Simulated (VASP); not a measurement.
# TlF: screened Coulomb integrals of an active space by constrained RPA

TlF, molecule in box, 2 atoms in the cell. PBE, constrained RPA for the effective Coulomb interaction; PAW potentials F_GW, Tl_d_GW (PBE set).

Bond length: 1.876 Å, 0.90 times the bond of the free molecule (measured, or relaxed with PBE0-D4); Target states: HOMO to LUMO+1; Empty bands asked for: 120; Cutoff of the response function (eV): 90.

## Input

INCAR.step1:
```
SYSTEM = TlF
ENCUT    = 420            ! plane-wave cutoff, eV
PREC     = Accurate       ! precision mode
ISMEAR   = -1             ! smearing method
SIGMA    = 0.02           ! smearing width, eV
LASPH    = .True.         ! aspherical terms in the spheres
EDIFF    = 1E-7           ! SCF threshold, eV
GGA      = PE             ! functional
ALGO     = Normal         ! electronic algorithm
NELM     = 150            ! most SCF steps
LWAVE    = .True.         ! write WAVECAR
LCHARG   = .False.        ! write CHGCAR
```

INCAR.step2, as INCAR.step1 but for:
```
- ALGO = Normal
- NELM = 150
+ ALGO = Exact
+ NELM = 1
+ NBANDS = 131
+ LOPTICS = .True.
```

INCAR.step3:
```
SYSTEM = TlF
ENCUT    = 420            ! plane-wave cutoff, eV
PREC     = Accurate       ! precision mode
ISMEAR   = -1             ! smearing method
SIGMA    = 0.02           ! smearing width, eV
LASPH    = .True.         ! aspherical terms in the spheres
GGA      = PE             ! functional
ALGO     = CRPA           ! electronic algorithm
NBANDS   = 132            ! bands
ENCUTGW  = 90             ! cutoff of the response function
PRECFOCK = Fast         
LOCALIZED_BASIS= BLOCH        
LWAVE    = .False.        ! write WAVECAR
LCHARG   = .False.        ! write CHGCAR
NCRPA_BANDS= 11 12 13     
NTARGET_STATES= 11 12 13      
```

KPOINTS:
```
k-points
0
Gamma
  1 1 1
```

POSCAR:
```
TlF
1.0
    5.5000000000      0.0000000000      0.0000000000
    0.0000000000      5.5000000000      0.0000000000
    0.0000000000      0.0000000000      7.3800000000
F Tl
1 1
Direct
    0.5000000000      0.5000000000      0.3729001200
    0.5000000000      0.5000000000      0.6270998800
```

Commands (each step's output is kept before the next begins):
```
cat potpaw_PBE.64/F_GW/POTCAR potpaw_PBE.64/Tl_d_GW/POTCAR > POTCAR
cp INCAR.step1 INCAR
mpirun -np 4 vasp_std > vasp.out
cp INCAR.step2 INCAR
mpirun -np 4 vasp_std > vasp.out
cp INCAR.step3 INCAR
mpirun -np 4 vasp_std > vasp.out
```

## Result

- Screened Coulomb integral, mean over all pairs of target states (eV): 7.10
- Bare Coulomb integral, mean over all pairs (eV): 8.80

Target levels:

| Band | Energy (eV) | Occupation |
|---|---|---|
| 11 | -5.59 | 1.00 |
| 12 | -0.20 | 0.00 |
| 13 | -0.20 | 0.00 |

Screened density-density integrals (eV):

| Band | 11 | 12 | 13 |
|---|---|---|---|
| 11 | 8.22 | 6.70 | 6.70 |
| 12 | 6.70 | 7.59 | 6.87 |
| 13 | 6.70 | 6.87 | 7.59 |

Screened exchange integrals (eV):

| Band | 11 | 12 | 13 |
|---|---|---|---|
| 11 | 8.22 | 0.35 | 0.35 |
| 12 | 0.35 | 7.59 | 0.43 |
| 13 | 0.35 | 0.43 | 7.59 |

Bare density-density integrals (eV):

| Band | 11 | 12 | 13 |
|---|---|---|---|
| 11 | 11.44 | 8.16 | 8.16 |
| 12 | 8.16 | 9.20 | 8.35 |
| 13 | 8.16 | 8.35 | 9.20 |

Limits: the cutoff lies under the usual one of these potentials, so the numbers hold a basis-set error; bands 12 and 13 have equal energies, and equal levels are mixed arbitrarily, so single integrals with them aren't fixed; the molecule sits in a small periodic box, whose images bear on all the integrals, and no larger one was tried.

VASP 6.6.1 took 56 s on 4 cores (Intel Xeon Platinum 8488C (Sapphire Rapids)), a shared host.
